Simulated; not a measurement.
**Th3N4 (R-3m): how the settings move a calculation**

Question: which choices in the input matter for Th3N4 (R-3m)?

Computed with an electronic-structure code (reference: DFT PBE, scalar-relativistic, plane waves, PAW, unless a step's input says otherwise).

21 further runs of the same task are left out: 21 set aside as unsound or not needed.

### Step 1. The starting structure

It takes space group R-3m (No. 166, trigonal). The conventional cell has a = 3.875 Å, b = 3.875 Å, c = 27.390 Å, α = 90.00°, β = 90.00°, γ = 120.00°. Around Th (site symmetry -3m) lie 6 N at 2.53 Å. Th (site symmetry 3m) has 7 N at 2.31 to 2.91 Å as nearest neighbours. N (site symmetry 3m) has 4 Th at 2.31 to 2.47 Å as nearest neighbours. Around N (site symmetry 3m) lie 6 Th at 2.53 to 2.91 Å.

Coordinates:

```xyz
7
Lattice="1.9375 1.1186 9.1300 -1.9375 1.1186 9.1300 0.0000 -2.2372 9.1300" Properties=species:S:1:pos:R:3 pbc="T T T"
Th    0.0000    0.0000    0.0000
Th    0.0000    0.0000    6.0833
Th    0.0000    0.0000   21.3067
N     0.0000    0.0000    3.6155
N     0.0000    0.0000   23.7745
N     0.0000    0.0000   10.3151
N     0.0000    0.0000   17.0749
```

### Step 2. The reference run

Input file input.yaml:

```yaml
crystal:
  lattice:
    - [1.937499331, 1.1186157603, 9.1299968474]
    - [-1.937499331, 1.1186157603, 9.1299968474]
    - [0.0, -2.2372315206, 9.1299968474]
  atoms:
    - { symbol: Th, position: [0.0, 0.0, 0.0] }
    - { symbol: Th, position: [0.2221, 0.2221, 0.2221] }
    - { symbol: Th, position: [0.7779, 0.7779, 0.7779] }
    - { symbol: "N", position: [0.132, 0.132, 0.132] }
    - { symbol: "N", position: [0.868, 0.868, 0.868] }
    - { symbol: "N", position: [0.3766, 0.3766, 0.3766] }
    - { symbol: "N", position: [0.6234, 0.6234, 0.6234] }
basis:
  ecutwfc: 420
  ecutrho_ratio: 4
kpoints:
  mp_grid: { grid: [8, 8, 8] }
hamiltonian:
  xc: pbe
scf:
  occupations: { method: gaussian, width: 0.05 }
output:
  forces: true
  stress: true
  eigenvalues: true
relax:
  f_tol: 0.015
  max_steps: 40
  cell: { stress_tol: 0.15, fix: [volume] }
```

Run with:

```console
$ dft run input.yaml --threads 8 --pin off --max-ram 12288MiB --backend cpu --events-out ev --progress --plain --runs-dir out
```

### Step 3. Variant: occupations.method tetrahedron_uncorrected, dr2_threshold 1.0e-08, width left out

Input file input.yaml:

```yaml
crystal:
  lattice:
    - [1.937486201197, 1.118608179812, 9.13012059064]
    - [-1.937486201197, 1.118608179812, 9.13012059064]
    - [1.633839002671e-34, -2.237216359624, 9.13012059064]
  atoms:
    - { symbol: Th, position: [-8.765002595504e-21, -8.765002595504e-21, -8.765002595504e-21] }
    - { symbol: Th, position: [0.2219582880544, 0.2219582880544, 0.2219582880544] }
    - { symbol: Th, position: [0.7780417119456, 0.7780417119456, 0.7780417119456] }
    - { symbol: "N", position: [0.132508281765, 0.132508281765, 0.132508281765] }
    - { symbol: "N", position: [0.867491718235, 0.867491718235, 0.867491718235] }
    - { symbol: "N", position: [0.3769595288287, 0.3769595288287, 0.3769595288287] }
    - { symbol: "N", position: [0.6230404711713, 0.6230404711713, 0.6230404711713] }
basis:
  ecutwfc: 420
  ecutrho_ratio: 4
kpoints:
  mp_grid: { grid: [8, 8, 8] }
hamiltonian:
  xc: pbe
scf:
  occupations: { method: tetrahedron_uncorrected }
  convergence: { dr2_threshold: 1.0e-08 }
output:
  forces: true
  stress: true
  write_density: true
  write_potential: true
  elf: true
  volumetric_format: npy
```

### Step 4. Changed: xc_grid 4, xc lda

Input file input.yaml:

```yaml
crystal:
  lattice:
    - [1.937486201197, 1.118608179812, 9.13012059064]
    - [-1.937486201197, 1.118608179812, 9.13012059064]
    - [1.633839002671e-34, -2.237216359624, 9.13012059064]
  atoms:
    - { symbol: Th, position: [-8.765002595504e-21, -8.765002595504e-21, -8.765002595504e-21] }
    - { symbol: Th, position: [0.2219582880544, 0.2219582880544, 0.2219582880544] }
    - { symbol: Th, position: [0.7780417119456, 0.7780417119456, 0.7780417119456] }
    - { symbol: "N", position: [0.132508281765, 0.132508281765, 0.132508281765] }
    - { symbol: "N", position: [0.867491718235, 0.867491718235, 0.867491718235] }
    - { symbol: "N", position: [0.3769595288287, 0.3769595288287, 0.3769595288287] }
    - { symbol: "N", position: [0.6230404711713, 0.6230404711713, 0.6230404711713] }
basis:
  ecutwfc: 420
  ecutrho_ratio: 4
  xc_grid: 4
kpoints:
  mp_grid: { grid: [8, 8, 8] }
hamiltonian:
  xc: lda
scf:
  occupations: { method: gaussian, width: 0.05 }
output:
  forces: true
  stress: true
  write_density: true
  write_potential: true
  elf: true
  volumetric_format: npy
```

### Step 5. Changing settings: basis.precision f64, eigensolver.kind davidson

Input file input.yaml:

```yaml
crystal:
  lattice:
    - [1.937486201197, 1.118608179812, 9.13012059064]
    - [-1.937486201197, 1.118608179812, 9.13012059064]
    - [1.633839002671e-34, -2.237216359624, 9.13012059064]
  atoms:
    - { symbol: Th, position: [-8.765002595504e-21, -8.765002595504e-21, -8.765002595504e-21] }
    - { symbol: Th, position: [0.2219582880544, 0.2219582880544, 0.2219582880544] }
    - { symbol: Th, position: [0.7780417119456, 0.7780417119456, 0.7780417119456] }
    - { symbol: "N", position: [0.132508281765, 0.132508281765, 0.132508281765] }
    - { symbol: "N", position: [0.867491718235, 0.867491718235, 0.867491718235] }
    - { symbol: "N", position: [0.3769595288287, 0.3769595288287, 0.3769595288287] }
    - { symbol: "N", position: [0.6230404711713, 0.6230404711713, 0.6230404711713] }
basis:
  ecutwfc: 420
  ecutrho_ratio: 4
  precision: f64
kpoints:
  mp_grid: { grid: [8, 8, 8] }
hamiltonian:
  xc: pbe
scf:
  occupations: { method: gaussian, width: 0.05 }
  eigensolver: { kind: davidson }
output:
  forces: true
  stress: true
```

Before running it: what results should come out? Wanted: for each run, ending; energy change; pressure; gap; force.

As calculated:

| run | ending | energy change | pressure (GPa) | gap (eV) | force (eV/Å) | cycles | time |
| --- | --- | --- | --- | --- | --- | --- | --- |
| reference | converged | 0 | 0.7 | 1.49 | 0.00 | - | 13 s |
| 1: occupations.method tetrahedron_uncorrected, dr2_threshold 1.0e-08, width left out | converged | 0.0 meV/atom (σ→0) | 0.7 | 1.49 | 0.00 | 8 | 2.6 s |
| 2: xc_grid 4, xc lda | converged | not comparable | -7.0 | 1.41 | 0.20 | 7 | 2.8 s |
| 3: basis.precision f64, eigensolver.kind davidson | converged | 0.0 meV/atom | 0.7 | 1.49 | 0.00 | 9 | 2.7 s |

Times don't compare one to one where runs were asked for different outputs or read a saved state (see the inputs); cycles may leave out searches for a lower state.

What this shows: Of the converged runs whose energies compare with the reference's, none moves it noticeably. The pressure spans -7.0 to 0.7 GPa over the reference and the converged variants. The gap spans 1.41 to 1.49 eV over the reference and the converged variants. The gap of the reference lacks spin-orbit coupling, though the cell holds Th.

These are semilocal Kohn-Sham gaps, which aren't the measured quantity. Such gaps usually fall short of the measured ones.

Timing: 4 timed runs behind this (inputs of 7 atoms) took 2.6 to 13 s of wall time each, on 8 threads of Arm Neoverse V2. Among them: PBE fixed-volume relaxation, 13 s. The hosts were shared, so the times are rough. The program was a development build.
